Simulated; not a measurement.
# Ti₅Ge₃ under strain — electric field gradients

The cell is a COD entry, relaxed with PBE at fixed cell and then changed (z stretched by 3 %, ions relaxed).

```
Ti Ge
1.0
     7.53700    0.00000    0.00000
    -3.76850    6.52723    0.00000
     0.00000    0.00000    5.37969
Ti Ge
10 6
Direct
  0.33333 0.66667 0.00000
  0.66667 0.33333 0.50000
  0.66667 0.33333 0.00000
  0.33333 0.66667 0.50000
  0.25172 0.00000 0.25000
  0.25172 0.25172 0.75000
  0.00000 0.25172 0.25000
  0.74828 0.00000 0.75000
  0.74828 0.74828 0.25000
  0.00000 0.74828 0.75000
  0.61021 0.00000 0.25000
  0.61021 0.61021 0.75000
  0.00000 0.61021 0.25000
  0.38979 0.00000 0.75000
  0.38979 0.38979 0.25000
  0.00000 0.38979 0.75000
```

Sites (sets of like atoms) are named by element and the number of their first atom in this list.

Level of theory: DFT, PBE, plane waves and PAW, scalar-relativistic, 420 eV cutoff, Γ-centred 6×6×7 k-points, Fermi–Dirac smearing 0.05 eV.

V_zz is the principal component of the electric field gradient with the largest magnitude, η = (V_xx − V_yy)/V_zz and C_Q = eQV_zz/h.

Ti-49: I = 7/2, Q = 247.0 mb; 73Ge: I = 9/2, Q = -196.0 mb. Nuclear quadrupole moments: year-2017 set (Pyykkö).

```csv
site,atoms (order as listed),first shell,V_zz (10²¹ V/m²),η,C_Q (MHz)
Ti1,"1, 2, 3, 4","6 Ge at 2.69 Å, 8 Ti at 2.69–3.17 Å",-1.98,0.00,-11.8
Ti5,"5, 6, 7, 8, 9, 10","5 Ge at 2.58–2.88 Å, 10 Ti at 3.17–3.29 Å",-4.49,0.24,-26.8
Ge,"11, 12, 13, 14, 15, 16","9 Ti at 2.58–2.88 Å, 2 Ge at 3.16 Å",8.82,0.45,-41.8
```

An axis of threefold or higher order runs through Ti1, so V_zz lies along it and η is zero.

With no gap above 0.1 eV, as in a metal, the gradients converge slowly in k; expect changes of a tenth or more on a denser mesh.

The relaxation (3 steps) took 32 s of wall time (2 min of CPU time) and 1.6 GiB at its peak, on 4 threads of Intel Xeon Platinum 8375C CPU @ 2.90GHz (Ice Lake) (x86_64; 16 cores open to the job, memory cap 8.0 GiB, no GPU), a shared host with a load of 0.6 a core.
